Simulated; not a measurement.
Elements on the sites of an ideal hcp lattice, at a guessed lattice constant:

```yaml
crystal:
  lattice:
    - [4.58863, 2.64925, 0.00000]
    - [0.00000, 5.29849, 4.89454]
    - [4.58863, -2.64925, 4.89454]
  atoms:
    - { symbol: V, position: [0.04167, 0.95833, 0.29167] }
    - { symbol: V, position: [0.54167, 0.79167, 0.45833] }
    - { symbol: V, position: [0.95833, 0.70833, 0.04167] }
    - { symbol: V, position: [0.45833, 0.54167, 0.20833] }
    - { symbol: Sn, position: [0.54167, 0.12500, 0.12500] }
    - { symbol: Sn, position: [0.95833, 0.37500, 0.37500] }
    - { symbol: Sn, position: [0.95833, 0.04167, 0.70833] }
    - { symbol: Sn, position: [0.45833, 0.20833, 0.54167] }
    - { symbol: Au, position: [0.04167, 0.29167, 0.95833] }
    - { symbol: Au, position: [0.04167, 0.62500, 0.62500] }
    - { symbol: Au, position: [0.54167, 0.45833, 0.79167] }
    - { symbol: Au, position: [0.45833, 0.87500, 0.87500] }
```

Cell and atoms were relaxed without symmetry on coarser meshes and computed once more. All numbers below come from DFT PBE, scalar-relativistic, plane waves, PAW.

Settings: cutoff 420 eV, Γ-centred mesh 8×5×5 on the computed 12-atom cell, Gaussian smearing of 0.10 eV; no spin polarisation.

The relaxation ran on 3×2×2 (shifted) and then 5×3×3 k points with a smearing of 0.1 eV, from sites shaken by 0.02 Å.

Task: What does the relaxation give?

Result: A volume of 19.23 Å³/atom and no gap on the mesh. It lies 0.05 eV/atom above the elements' standard states (static lattices, no corrections for gases). The atoms leave their sites by 0.67 Å (root mean square) and 1.05 Å at most, and the cell stretches by up to 14.1 % at fixed volume, so the lattice hasn't survived.

```xyz
12
Lattice="4.1115 2.2095 0.2081 -0.2994 5.3063 4.7926 4.9842 -3.3218 5.2400" Properties=species:S:1:pos:R:3 pbc="T T T"
V     1.8404    3.9830    6.2470
V     4.3695    4.1844    5.9807
V     3.8140    5.5163    4.1373
V     2.2546    3.5077    3.8523
Sn    3.2630    1.5802    1.5905
Sn    5.2404    2.9247    3.6969
Sn    3.3881    2.3329    8.0570
Sn    4.8207   -0.2426    3.9328
Au    4.5240   -1.0301    6.6387
Au    3.1171    1.4918    5.4391
Au    5.8417    1.4616    6.9235
Au    5.9625    2.5741    9.6394
```

Spin-orbit coupling is left out, which matters for the bands of heavy elements.

Cost: 2 runs of about 10 core-minutes in all (earlier runs that led there not counted), on Intel Xeon Platinum 8259CL (Skylake/Cascade Lake) (shared hosts).